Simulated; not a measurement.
# TePt (Pm-3m): reference runs

Aim: a first look at TePt with PBE, on the cell as given.

Program: an electronic-structure code. These are calculated values, not measurements. Logs are shortened: lines on timing, memory, paths and dates and some standing lists are left out, and cuts for length are marked.

**1. The structure**

Symmetry: Pm-3m, No. 221, cubic system. Conventional cell: a = 3.559 Å, b = 3.559 Å, c = 3.559 Å, α = 90.00°, β = 90.00°, γ = 90.00°. Pt (site symmetry m-3m) is surrounded by 8 Te at 3.08 Å. Around Te (site symmetry m-3m) lie 8 Pt at 3.08 Å.

Measurements of this composition are mostly on another form, of space group No. 166.

**2. Single point, PBE**

The input, input.yaml:

```yaml
crystal:
  lattice:
    - [3.55919028, 0.0, 0.0]
    - [0.0, 3.55919028, 0.0]
    - [0.0, 0.0, 3.55919028]
  atoms:
    - { symbol: Pt, position: [0.0, 0.0, 0.0] }
    - { symbol: Te, position: [0.5, 0.5, 0.5] }
kpoints:
  mp_grid: { grid: [8, 8, 8] }
scf:
  occupations: { method: fermi_dirac, width: 0.05 }
hamiltonian:
  xc: pbe
  pseudopotentials: { kind: all_electron, lapw: { basis_error: 0.001 } }
output:
  forces: true
  stress: true
  eigenvalues: true
  populations: true
```

Potentials or basis: all-electron LAPW, scalar-relativistic.

Launch:

```sh
> dft run input.yaml --threads 1 --pin off --max-ram 3072MiB --backend cpu --events-out ev --progress --plain --runs-dir out
```

Output:

```text
Warning: RAYON_NUM_THREADS=1 ignored (pool sized by the plan → 1); use --threads N
Pt: projections on atomic orbitals take those of the free atom 1s2 2s2 2p6 3s2 3p6 3d10 4s2 4p6 4d10 4f14 5s2 5p6 5d9 6s1, of charge +0.00 (hamiltonian.pseudopotentials.projection_atoms)
Te: projections on atomic orbitals take those of the free atom 1s2 2s2 2p6 3s2 3p6 3d10 4s2 4p6 4d10 5s2 5p4, of charge +0.00 (hamiltonian.pseudopotentials.projection_atoms)
LAPW: plane waves up to 7.280 Å⁻¹, error target 1.0e-3 eV per atom; small_component_spin mean_spin; Te in spheres of 1.512 Å, 24 of its electrons in bands, Dirac shells []; Pt in spheres of 1.571 Å, 32 of its electrons in bands, Dirac shells [] (how accurate: hamiltonian.pseudopotentials.lapw.basis_error, Limitations)
Engine: dft, aarch64-unknown-linux-gnu
Pseudopotentials: kind: all_electron
Pseudopotential: Pt, LAPW, valence charge 32, lapw/all_electron/scalar/gaussian/Pt, Koelling and Harmon's equation, gaussian nucleus
Pseudopotential: Te, LAPW, valence charge 24, lapw/all_electron/scalar/gaussian/Te, Koelling and Harmon's equation, gaussian nucleus
Functional definition: PBE
  parameter kappa = 0.804
  parameter beta = 0.06672455060314922
  exchange = pbe_x(kappa = kappa, mu = beta*pi^2/3)
  correlation = pbe_c(beta = beta)
Crystal: 2 atoms, lattice volume = 45.087 Å³
Basis set: ecut = 201.92324379520096 eV, 305 PW (Γ), exchange–correlation at level 2
Bands: 34, of which v1, the nominal top of the filled ones, is band 28 counted from 1 (27 counted from 0)
Symmetry: 48 space group operations
Space group: Pm-3m (ITA 221), of the structure as read, at distance tolerance 3.6e-5 Å
k-points: 35 of 512
Non-local potential: Pt, projectors of the file, none
Non-local potential: Te, projectors of the file, none
Initial density: superposition of atomic densities (chi_scale 0.1, normalization cell, long waves kept (reshape's long-wave potential 0.00 eV rms))
Initial wavefunctions: plane waves of lowest kinetic energy (no species holds an atomic orbital)
Functional: x = pbe(κ = 0.804, μ = 0.2195149727645171), c = pbe(β = 0.06672455060314922)
iter 1 solved again at ethr=1.59e-4 eV; its pass at ethr=1.00e-1 eV (dr2=8.93e-2 eV) is discarded
SCF iter   1: F=—  HF=-685841.323985 eV  |F-HF|=—  |Δ(HF+E_count)|=         —  Δρ=1.31e-2  dr2=8.94e-2  ethr=1.59e-4  ⟨swp⟩=3.0  Hψ=7873  notcnv=0
preconditioner: auto → Kerker (q_TF=auto, 2.829 Å⁻¹)  [metal: Δε(μ)=0.097 eV  Ē_g=9.776 eV  σ=0.050 eV  W_gap=0.45  n_scr=18 (ndim 8)  ℏωp=22.1 eV  f_vac=0.000  D(μ)=0.84/eV (n_scr^D=6)]
SCF iter   2: F=—  HF=-685841.289611 eV  |F-HF|=—  |Δ(HF+E_count)|=   3.44e-2  Δρ=1.52e-2  dr2=2.54e-1  ethr=1.59e-4  ⟨swp⟩=2.7  Hψ=3719  notcnv=0
SCF iter   3: F=—  HF=-685841.211711 eV  |F-HF|=—  |Δ(HF+E_count)|=   7.79e-2  Δρ=7.76e-3  dr2=5.35e-2  ethr=1.59e-4  ⟨swp⟩=2.0  Hψ=3672  notcnv=0
SCF iter   4: F=—  HF=-685841.200832 eV  |F-HF|=—  |Δ(HF+E_count)|=   1.09e-2  Δρ=4.47e-3  dr2=2.14e-2  ethr=9.56e-5  ⟨swp⟩=2.0  Hψ=3478  notcnv=0
iter 5 solved again at ethr=1.23e-6 eV; its pass at ethr=3.81e-5 eV (dr2=6.86e-4 eV) is discarded
SCF iter   5: F=—  HF=-685841.200560 eV  |F-HF|=—  |Δ(HF+E_count)|=         —  Δρ=1.01e-3  dr2=6.85e-4  ethr=1.23e-6  ⟨swp⟩=2.0  Hψ=5907  notcnv=0
the basis was enlarged: its passes take 264.6 KiB over the memory plan, 1 of 1 planned eigensolver slots
SCF iter   6: F=—  HF=-685841.199737 eV  |F-HF|=—  |Δ(HF+E_count)|=   8.23e-4  Δρ=4.53e-4  dr2=1.30e-4  ethr=1.22e-6  ⟨swp⟩=2.0  Hψ=3478  notcnv=0
SCF iter   7: F=—  HF=-685841.199737 eV  |F-HF|=—  |Δ(HF+E_count)|=   2.18e-7  Δρ=1.61e-4  dr2=1.78e-5  ethr=2.33e-7  ⟨swp⟩=2.0  Hψ=3478  notcnv=0
SCF iter   8: F=—  HF=-685841.199737 eV  |F-HF|=—  |Δ(HF+E_count)|=   5.34e-7  Δρ=3.61e-5  dr2=8.50e-7  ethr=3.17e-8  ⟨swp⟩=2.0  Hψ=3478  notcnv=0
SCF iter   9: F=—  HF=-685841.199737 eV  |F-HF|=—  |Δ(HF+E_count)|=   3.28e-7  Δρ=1.88e-5  dr2=1.50e-7  ethr=1.52e-9  ⟨swp⟩=2.0  Hψ=3478  notcnv=0
SCF iter  10: F=-685841.199737 eV  HF=-685841.199737 eV  |F-HF|=3.73e-9  |Δ(HF+E_count)|=   2.13e-8  Δρ=6.82e-6  dr2=2.28e-8  ethr=2.68e-10  ⟨swp⟩=2.0  Hψ=3478  notcnv=0
SCF 1 converged in 10 iterations: F = -685841.199737 eV  dr2 = 2.28e-8
SCF converged after 10 iterations
Free energy (F): -685841.199737 eV
Harris-Foulkes:  -685841.199737 eV  (|F-HF|=3.73e-9)
Internal energy: -685841.192508 eV  (E = F + TS)
E sigma→0 (E₀):  -685841.196122 eV
Entropy (-TS):   -0.007230 eV (-3.615 meV/atom)
Fermi energy:    18.436224 eV
--- Per-component energies (eV) ---
  E_band       = -1840.918600
  E_kinetic    = 764132.530553
  E_xc         = -14483.943778
  E_electrostatic = -1435489.779282  (all electrons and nuclei)
  E_smearing   = -0.007230  (= −TS)
  E_closure    = 0.000000  (closes the sum)
  E_atoms      = -685832.453619  (free atoms, spherical and without spin; not in F)
  Σ components = -685841.199737   (vs F -685841.199737, Δ=0.00e0)
  Basis errors (estimates in eV, not in F): energy 2.9e-4 per atom: plane waves 2.5e-4 (1.3e-4 summed), levels above the bands 6.7e-87, relativity 3.9e-8, radial functions 3.3e-5, core shells 1.0e-6; eigenvalues (radial functions only) 3.0e-5; not estimated: angular momenta, meshes, grids; target (lapw.basis_error) 1.0e-3; muffin-tin radii Te 1.512 Å, Pt 1.571 Å
--- Forces (eV/Å), atoms counted from 1 ---
  atom   1  Pt    -0.00000000     0.00000000     0.00000000
  atom   2  Te    -0.00000000     0.00000000    -0.00000000
  max |Σ_I F_I| component: 1.07e-30 eV/Å
--- Stress (GPa, compression-positive) ---
       -9.730423       0.000000       0.000000
        0.000000      -9.730423       0.000000
        0.000000       0.000000      -9.730423
  P = ⅓ Tr σ = -9.7304 GPa (-97.304 kbar)
--- Band table (eV; the first three rows and the last of 35) ---
  k-point 0: bands = ["-142.2087", "-92.2450", "-92.2450", "-92.2450", "-79.5224", "-48.0842", "-48.0572", "-48.0572", "-48.0572", "-48.0355", "-48.0355", "-48.0355", "-33.7693", "-33.7693", "-33.7693", "-19.5714", "-19.5714", "-19.5463", "-19.5463", "-19.5463", "4.7408", "14.7836", "14.7836", "16.2462", "16.2462", "16.2462", "17.2165", "17.2165", "17.2165", "18.3450", "25.1686", "25.1686", "30.8530", "30.8530"]
  k-point 1: bands = ["-142.2087", "-92.2450", "-92.2450", "-92.2450", "-79.5223", "-48.0842", "-48.0572", "-48.0571", "-48.0571", "-48.0355", "-48.0355", "-48.0355", "-33.7710", "-33.7691", "-33.7691", "-19.5713", "-19.5689", "-19.5469", "-19.5469", "-19.5463", "4.8915", "14.4385", "14.8236", "15.8090", "15.8090", "16.1698", "16.2544", "17.8192", "17.8192", "19.6257", "24.9845", "25.8213", "29.5666", "29.5666"]
  k-point 2: bands = ["-142.2087", "-92.2451", "-92.2450", "-92.2450", "-79.5223", "-48.0842", "-48.0572", "-48.0571", "-48.0571", "-48.0355", "-48.0355", "-48.0355", "-33.7752", "-33.7689", "-33.7689", "-19.5712", "-19.5630", "-19.5482", "-19.5482", "-19.5461", "5.3097", "12.9596", "14.9235", "15.2665", "15.2665", "16.1848", "16.2742", "18.8404", "18.8404", "20.8087", "24.5491", "26.5545", "27.5198", "27.5198"]
  k-point 34: bands = ["-142.2087", "-92.2451", "-92.2451", "-92.2451", "-79.5218", "-48.0842", "-48.0571", "-48.0571", "-48.0571", "-48.0355", "-48.0355", "-48.0355", "-33.7792", "-33.7792", "-33.7792", "-19.5540", "-19.5540", "-19.5540", "-19.5456", "-19.5456", "8.1320", "12.5753", "12.5753", "12.5753", "16.9732", "16.9732", "19.3260", "19.3260", "19.3260", "19.8473", "19.8473", "19.8473", "19.9212", "36.1072"]
--- Löwdin populations: 2 sites ---
  site symbol       q [e]
     0     Pt     77.9478
     1     Te     51.8656
  spilling = 0.001435 (of n_electrons = 130.000000)
```

It took 13 s on 1 thread of Arm Neoverse V2, shared host; peak memory 0.33 GiB.

What came out:

* Free energy: -685841.1997 eV
* Pressure: -9.7 GPa
* Band gap on the k mesh: none (metal or under the smearing width)

The run has no spin-orbit coupling, so splittings on Pt, Te are missing.
